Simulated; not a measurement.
# BiS (P1): convergence with k mesh

Aim: find how far k mesh must go before the results for BiS settle, at PBE. This setting moves, with any that are tied to it; all else stays.

Everything below comes from runs of the program. Logs are shortened: lines on timing, memory, paths and dates and some standing lists are left out, and cuts for length are marked.

### 1 The cell of the first run

The typed cell holds 2 atoms: a = 4.264 Å, b = 4.264 Å, c = 4.264 Å, α = 59.29°, β = 59.29°, γ = 59.29°.

The cell was built by a generator and needn't be a form met in nature.

The cell isn't the ideal one: atoms moved at random, drawn with an rms of 0.05 Å.

### 2 With k mesh 3 × 3 × 3

File input.yaml:

```yaml
crystal:
  lattice:
    - [2.10927087, 1.2177881, 3.50048748]
    - [-2.10927087, 1.2177881, 3.50048748]
    - [0.0, -2.43557621, 3.50048748]
  atoms:
    - { symbol: Bi, position: [0.00889, 0.001801, 0.00096] }
    - { symbol: S, position: [0.513944, 0.484065, 0.506398] }
hamiltonian:
  xc: pbe
  pseudopotentials: { kind: paw }
kpoints:
  mp_grid: { grid: [3, 3, 3] }
scf:
  occupations: { method: fermi_dirac, width: 0.1 }
output:
  forces: true
  stress: true
  eigenvalues: true
```

Potentials or basis: built-in PAW.

Started as:

```
dft run input.yaml --threads 2 --pin off --max-ram 5632MiB --backend cpu --events-out ev --progress --plain --runs-dir out
```

Standard output:

```text
Warning: RAYON_NUM_THREADS=2 ignored (pool sized by the plan → 2); use --threads N
Engine: dft, aarch64-unknown-linux-gnu
Pseudopotentials: kind: paw
Pseudopotential: Bi, paw, valence charge 15, recommended cutoff 420 eV (normal), Bi.paw
Pseudopotential: S, paw, valence charge 6, recommended cutoff 420 eV (normal), S.paw
Functional definition: PBE
  parameter kappa = 0.804
  parameter beta = 0.06672455060314922
  exchange = pbe_x(kappa = kappa, mu = beta*pi^2/3)
  correlation = pbe_c(beta = beta)
Crystal: 2 atoms, lattice volume = 53.949 Å³
Basis set: ecut = 420 eV, 1055 PW (Γ), exchange–correlation on 60×60×60 points (8 copies of the dense FFT grid, shifted against one another)
Bands: 15, of which v1, the nominal top of the filled ones, is band 11 counted from 1 (10 counted from 0)
Symmetry: 1 space group operations
Space group: P1 (ITA 1), of the structure as read, at distance tolerance 3.8e-5 Å
k-points: 14 of 27 (time reversal used)
Non-local potential: Bi, projectors of the file, l = 0: 2, l = 1: 2, l = 2: 2, l = 3: 2
Non-local potential: S, projectors of the file, l = 0: 2, l = 1: 2, l = 2: 2
PAW form: soft (Blöchl's): semilocal exchange-correlation on the pseudo side does not see the compensation charge
PAW one-centre angular grid: Bi, 590 points (default); XC on 64 Gauss nodes
PAW one-centre angular grid: S, 110 points (default); XC on 64 Gauss nodes
Initial density: superposition of atomic densities (neutral atoms: chi_scale 0, normalization atom), corrected by the library's trained network
Initial wavefunctions: pseudopotential atomic-orbital guess
Functional: x = pbe(κ = 0.804, μ = 0.2195149727645171), c = pbe(β = 0.06672455060314922)
SCF iter   1: F=—  HF=-13298.672398 eV  |F-HF|=—  |Δ(HF+E_count)|=         —  Δρ=1.67e-3  dr2=1.60e-3  ethr=1.77e-3  ⟨swp⟩=6.1  Hψ=1167  notcnv=0
preconditioner: auto → none  [insulator: Δε(μ)=0.705 eV  Ē_g=10.524 eV  σ=0.100 eV  W_gap=0.55  n_scr=14 (ndim 8)  ℏωp=16.8 eV  f_vac=0.000  D(μ)=2.64/eV (n_scr^D=20)  ε∞_Penn≈3.5]
SCF iter   2: F=—  HF=-13298.671304 eV  |F-HF|=—  |Δ(HF+E_count)|=   1.09e-3  Δρ=9.14e-4  dr2=7.07e-4  ethr=7.60e-6  ⟨swp⟩=2.6  Hψ=457  notcnv=0
SCF iter   3: F=—  HF=-13298.671298 eV  |F-HF|=—  |Δ(HF+E_count)|=   5.90e-6  Δρ=3.53e-4  dr2=1.00e-4  ethr=3.37e-6  ⟨swp⟩=2.4  Hψ=294  notcnv=0
SCF iter   4: F=—  HF=-13298.671329 eV  |F-HF|=—  |Δ(HF+E_count)|=   3.12e-5  Δρ=8.28e-5  dr2=3.46e-6  ethr=4.78e-7  ⟨swp⟩=2.2  Hψ=265  notcnv=0
SCF iter   5: F=—  HF=-13298.671319 eV  |F-HF|=—  |Δ(HF+E_count)|=   9.68e-6  Δρ=2.59e-5  dr2=4.61e-7  ethr=1.65e-8  ⟨swp⟩=2.0  Hψ=362  notcnv=0
SCF iter   6: F=-13298.671319 eV  HF=-13298.671320 eV  |F-HF|=6.04e-8  |Δ(HF+E_count)|=   7.89e-8  Δρ=1.12e-5  dr2=8.83e-8  ethr=4.76e-10  ⟨swp⟩=6.4  Hψ=1093  notcnv=0
SCF 1 converged in 6 iterations: F = -13298.671319 eV  dr2 = 8.83e-8
SCF converged after 6 iterations
Free energy (F): -13298.671319 eV
Harris-Foulkes:  -13298.671320 eV  (|F-HF|=6.04e-8)
Internal energy: -13298.592178 eV  (E = F + TS)
E sigma→0 (E₀):  -13298.631749 eV
Entropy (-TS):   -0.079141 eV (-39.571 meV/atom)
Fermi energy:    9.671898 eV
--- Per-component energies (eV) ---
  E_band       = -111.295532
  E_kinetic    = 405.223091
  E_local      = -1637.986100  (includes V_loc(G=0)·N_el)
  E_nonlocal   = 590.130942
  E_hartree    = 526.261418
  E_xc         = -247.804288
  E_vxc        = -230.695039  (∫ρ·V_xc dr)
  E_paw        = -11262.750463  (= ΣΔE_a)
  E_vpaw       = -290.486846  (= ΣTr[D̂ρ^β])
  E_aug_tail   = -0.000426  (compensation charges beyond the density's cutoff)
  E_ewald      = -1671.666353
  E_smearing   = -0.079141  (= −TS)
  E_closure    = 0.000000  (closes the sum)
  Σ components = -13298.671319   (vs F -13298.671319, Δ=0.00e0)
--- Forces (eV/Å), atoms counted from 1 ---
  atom   1  Bi     0.04421413    -0.02632909    -0.02672612
  atom   2  S     -0.04425147     0.02635222     0.02674863
  max |Σ_I F_I| component: 3.73e-5 eV/Å
--- Stress (GPa, compression-positive) ---
       -1.429788       0.036729       0.033732
        0.036729      -1.392097      -0.021828
        0.033732      -0.021828      -0.932269
  P = ⅓ Tr σ = -1.2514 GPa (-12.514 kbar)
--- Band table (eV; the first three rows and the last of 14) ---
  k-point 0: bands = ["-14.2255", "-14.2254", "-14.2136", "-14.2103", "-14.2095", "-5.5455", "0.4256", "5.9553", "6.0795", "6.0909", "11.9432", "11.9644", "11.9945", "14.5913", "14.7902"]
  k-point 1: bands = ["-14.2264", "-14.2166", "-14.2143", "-14.2108", "-14.1994", "-4.5928", "-1.3490", "6.2534", "6.3288", "6.8824", "8.8745", "9.7126", "9.7366", "15.2510", "16.5867"]
  k-point 2: bands = ["-14.2266", "-14.2171", "-14.2139", "-14.2108", "-14.1991", "-4.5978", "-1.3385", "6.2579", "6.3256", "6.8766", "8.8774", "9.7005", "9.7300", "15.2543", "16.5938"]
  k-point 13: bands = ["-14.2344", "-14.2133", "-14.2112", "-14.2024", "-14.2005", "-3.7529", "-1.8351", "3.7042", "5.6018", "5.8046", "10.1932", "10.6124", "12.3594", "14.8846", "17.4621"]
```

It took 0.82 s on 2 threads of Arm Neoverse V1, shared host; peak memory 0.29 GiB.

Results:

```
Free energy            : -13298.6713 eV
Pressure               : -1.3 GPa
Largest force          : 0.058 eV/Å
Band gap on the k mesh : none (metal or under the smearing width)
```

### 3 With k mesh 4 × 4 × 4

input.yaml: that of step 2 with these lines changed.

```diff
@@ -12,3 +12,3 @@
 kpoints:
-  mp_grid: { grid: [3, 3, 3] }
+  mp_grid: { grid: [4, 4, 4] }
 scf:
```

Potentials or basis: built-in PAW.

Started as:

```
dft run input.yaml --threads 2 --pin off --max-ram 5632MiB --backend cpu --events-out ev --progress --plain --runs-dir out
```

It took 1.6 s on 2 threads of Arm Neoverse V1, shared host; peak memory 0.32 GiB.

Results:

- Free energy: -13298.7892 eV
- Pressure: -1.3 GPa
- Largest force: 0.142 eV/Å
- Band gap on the k mesh: none (metal or under the smearing width)

### 4 With k mesh 5 × 5 × 5

input.yaml: that of step 3 with these lines changed.

```diff
@@ -12,3 +12,3 @@
 kpoints:
-  mp_grid: { grid: [4, 4, 4] }
+  mp_grid: { grid: [5, 5, 5] }
 scf:
```

Started as:

```
dft run input.yaml --threads 2 --pin off --max-ram 5632MiB --backend cpu --events-out ev --progress --plain --runs-dir out
```

It took 2.6 s on 2 threads of Arm Neoverse V1, shared host; peak memory 0.35 GiB.

Results:

```
Free energy            : -13298.7067 eV
Pressure               : -0.8 GPa
Largest force          : 0.088 eV/Å
Band gap on the k mesh : none (metal or under the smearing width)
```

### 5 With k mesh 6 × 6 × 6

input.yaml: that of step 4 with these lines changed.

```diff
@@ -12,3 +12,3 @@
 kpoints:
-  mp_grid: { grid: [5, 5, 5] }
+  mp_grid: { grid: [6, 6, 6] }
 scf:
```

Started as:

```
dft run input.yaml --threads 2 --pin off --max-ram 5632MiB --backend cpu --events-out ev --progress --plain --runs-dir out
```

Wall time 4.2 s (2 threads of Arm Neoverse V1, shared host); peak memory 0.39 GiB.

Results:

```
Free energy            : -13298.7416 eV
Pressure               : -1.0 GPa
Largest force          : 0.084 eV/Å
Band gap on the k mesh : none (metal or under the smearing width)
```

### 6 With k mesh 7 × 7 × 7

input.yaml: that of step 5 with these lines changed.

```diff
@@ -12,3 +12,3 @@
 kpoints:
-  mp_grid: { grid: [6, 6, 6] }
+  mp_grid: { grid: [7, 7, 7] }
 scf:
```

Potentials or basis: built-in PAW.

Started as:

```
dft run input.yaml --threads 2 --pin off --max-ram 5632MiB --backend cpu --events-out ev --progress --plain --runs-dir out
```

It took 6.5 s on 2 threads of Arm Neoverse V1, shared host; peak memory 0.43 GiB.

Results (log left out):

| Item | Value |
| --- | --- |
| Free energy | -13298.7530 eV |
| Pressure | -1.1 GPa |
| Largest force | 0.074 eV/Å |
| Band gap on the k mesh | none (metal or under the smearing width) |

### 7 With k mesh 9 × 9 × 9

input.yaml: that of step 6 with these lines changed.

```diff
@@ -12,3 +12,3 @@
 kpoints:
-  mp_grid: { grid: [7, 7, 7] }
+  mp_grid: { grid: [9, 9, 9] }
 scf:
```

Started as:

```
dft run input.yaml --threads 2 --pin off --max-ram 5632MiB --backend cpu --events-out ev --progress --plain --runs-dir out
```

It took 14 s on 2 threads of Arm Neoverse V1, shared host; peak memory 0.58 GiB.

Results (log left out):

- Free energy: -13298.7778 eV
- Pressure: -1.2 GPa
- Largest force: 0.070 eV/Å
- Band gap on the k mesh: none (metal or under the smearing width)

### 8 With k mesh 11 × 11 × 11

input.yaml: that of step 7 with these lines changed.

```diff
@@ -12,3 +12,3 @@
 kpoints:
-  mp_grid: { grid: [9, 9, 9] }
+  mp_grid: { grid: [11, 11, 11] }
 scf:
```

Started as:

```
dft run input.yaml --threads 2 --pin off --max-ram 5632MiB --backend cpu --events-out ev --progress --plain --runs-dir out
```

Run time: 24 s. Hardware: 2 threads of Arm Neoverse V1, shared host; peak memory 0.81 GiB.

The run converged. Its results:

```
Free energy            : -13298.7808 eV
Pressure               : -1.3 GPa
Largest force          : 0.079 eV/Å
Band gap on the k mesh : none (metal or under the smearing width)
```

### 9 With k mesh 13 × 13 × 13

input.yaml: that of step 8 with these lines changed.

```diff
@@ -12,3 +12,3 @@
 kpoints:
-  mp_grid: { grid: [11, 11, 11] }
+  mp_grid: { grid: [13, 13, 13] }
 scf:
```

Potentials or basis: built-in PAW.

Started as:

```
dft run input.yaml --threads 2 --pin off --max-ram 5632MiB --backend cpu --events-out ev --progress --plain --runs-dir out
```

Wall time 40 s (2 threads of Arm Neoverse V1, shared host); peak memory 1.1 GiB.

Results (log left out):

```
Free energy            : -13298.7768 eV
Pressure               : -1.2 GPa
Largest force          : 0.076 eV/Å
Band gap on the k mesh : none (metal or under the smearing width)
```

### 10 Summary

```csv
k mesh,"energy less the tightest run, at zero smearing (meV/atom)",pressure (GPa),largest force (eV/Å),SCF cycles,CPU time (s),peak memory (GiB)
3 × 3 × 3,60.62,-1.25,0.058,6,1.5,0.29
4 × 4 × 4,-6.50,-1.27,0.142,8,3,0.32
5 × 5 × 5,43.23,-0.82,0.088,6,5,0.35
6 × 6 × 6,21.40,-0.99,0.084,6,8.1,0.39
7 × 7 × 7,16.12,-1.12,0.074,6,13,0.43
9 × 9 × 9,1.01,-1.19,0.070,6,27,0.58
11 × 11 × 11,-2.72,-1.26,0.079,6,48,0.81
13 × 13 × 13,0.00,-1.23,0.076,6,80,1.1
```

Against the tightest run, the pressure stays within 0.1 GPa from 9 × 9 × 9 on; the largest force stays within 0.005 eV/Å from 11 × 11 × 11 on. Not settled before the last step: the energy (to 1 meV/atom). Meshes of other sizes hit other points, so gaps and Fermi surfaces needn't settle smoothly. The tightest run that finished is the yardstick and may itself not be fully converged.

Caveats: spin-orbit coupling is left out, which moves the levels of the heavy elements.
